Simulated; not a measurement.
# CuO under changes of volume

One of the cells (11.721 Å³/atom); the others are scaled copies at fixed shape and fractional positions:

```
CELL_PARAMETERS angstrom
3.17550 0.00000 0.00000
0.00000 3.17550 0.00000
0.00000 0.00000 4.64953
ATOMIC_POSITIONS crystal
Cu 0.00000 0.00000 0.00000
Cu 0.50000 0.50000 0.00000
O 0.50000 0.00000 0.26700
O 0.00000 0.50000 0.73300
```

The cell was built by a generator and needn't be a form met in nature.

```yaml
Program: an electronic-structure code
Functional: r2SCAN
Potentials_or_basis: built-in PAW
Cutoff: "500 eV (not typed: the program's choice for these potentials)"
k_mesh: 8 × 8 × 6
Occupations: fermi-dirac, width 0.05 eV
Spin: no spin polarisation
```

| volume (Å³/atom) | energy over the lowest point (meV/atom) | pressure (GPa) | largest force (eV/Å) |
| --- | --- | --- | --- |
| 11.018 | ? | ? | ? |
| 11.252 | 65.00 | 18.1 | 0.950 |
| 11.487 | 41.77 | 14.0 | 1.217 |
| 11.721 | 24.19 | 10.3 | 1.463 |
| 11.956 | 11.71 | 7.0 | 1.688 |
| 12.190 | 3.80 | 4.1 | 1.895 |
| 12.424 | 0.00 | 1.4 | 2.084 |

Q: What does the run at 11.018 Å³/atom give?

A: Energy over the lowest point 94.53 meV/atom; pressure 22.6 GPa; largest force 0.658 eV/Å.

Worked out: A Birch-Murnaghan fit of order 3 (a polynomial in V^(-2/3)) to the other rows has its minimum at 12.55 Å³/atom, just outside them, with B0 = V·E''(V) = 129 GPa and B' = 4.5 at fixed shape and positions, which overstates the stiffness. It gives 94.42 meV/atom at 11.018 Å³/atom, against the run's 94.53, and -dE/dV = 22.4 GPa, against 22.6.

Energies are extrapolated to zero smearing.

Caveats: the run has no spin polarisation; the PAW data sets come from PBE, with cores solved anew for the run's functional, which leaves a small shift of forces and pressure; forces of over 1 eV/Å show positions far from the minimum, so gaps and moduli don't describe the material at rest (some runs).

Time and hardware: 7 timed runs behind this (r2SCAN single point; inputs of 4 atoms) needed 6 to 7.6 s of wall time each (median 6.1 s), on 2 threads of Arm Neoverse V1. Launch command: `dft run input.yaml --threads 2 --pin off --max-ram 5632MiB --backend cpu --events-out ev --progress --plain --runs-dir out`. The hosts were shared, and the program was a development build.
